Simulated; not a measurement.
**YS (zincblende): a single-point run**

Wanted: a converged single-point run for YS (zincblende), and a check of what comes out. The structure is shown as the input types it.

Method: DFT r2SCAN, scalar-relativistic, plane waves, PAW.

1 further run of the same task is left out (set aside as unsound or not needed).

## (1) The system as given

It takes space group F-43m (No. 216, cubic). Conventional cell: a = 6.112 Å, b = 6.112 Å, c = 6.112 Å, α = 90.00°, β = 90.00°, γ = 90.00°. Y (site symmetry -43m) has 4 S at 2.65 Å as nearest neighbours. Around S (site symmetry -43m) lie 4 Y at 2.65 Å.

Coordinates:

```
CELL_PARAMETERS angstrom
0.00000 3.05591 3.05591
3.05591 0.00000 3.05591
3.05591 3.05591 0.00000
ATOMIC_POSITIONS crystal
Y 0.00000 0.00000 0.00000
S 0.25000 0.25000 0.25000
```

## (2) The calculation

input.yaml reads:

```yaml
crystal:
  lattice:
    - [0.0, 3.0559114374, 3.0559114374]
    - [3.0559114374, 0.0, 3.0559114374]
    - [3.0559114374, 3.0559114374, 0.0]
  atoms:
    - { symbol: "Y", position: [0.0, 0.0, 0.0] }
    - { symbol: S, position: [0.25, 0.25, 0.25] }
basis:
  ecutwfc: "50 eV"
  ecutrho_ratio: 4
kpoints:
  mp_grid: { grid: [10, 10, 10] }
hamiltonian:
  xc: r2scan
scf:
  occupations: { method: gaussian, width: 0.05 }
  max_iter: 75
output:
  forces: true
  stress: true
```

The run is started by

```bash
$ dft run input.yaml --threads 2 --pin off --max-ram 2662MiB --backend cpu --events-out ev --progress --plain --runs-dir out
```

What happens when this is run?

The run converged and reported no error, with warnings (cutoff below recommended). It gives a pressure of -30 GPa, which is large.

The suspect setting: basis.ecutwfc is 50 eV. The cutoff lies far under what these potentials need. The potentials' recommended cutoff is 500 eV.

To check: set basis.ecutwfc to 500.

Timing: of two timed runs behind this (inputs of 2 atoms), the shorter needed 0.53 s of wall time and the longer 4.6 s, on 2 threads of Arm Neoverse V2. Among them: r2SCAN single point, 4.6 s. The hosts were shared, so the times are rough. The program was a development build.
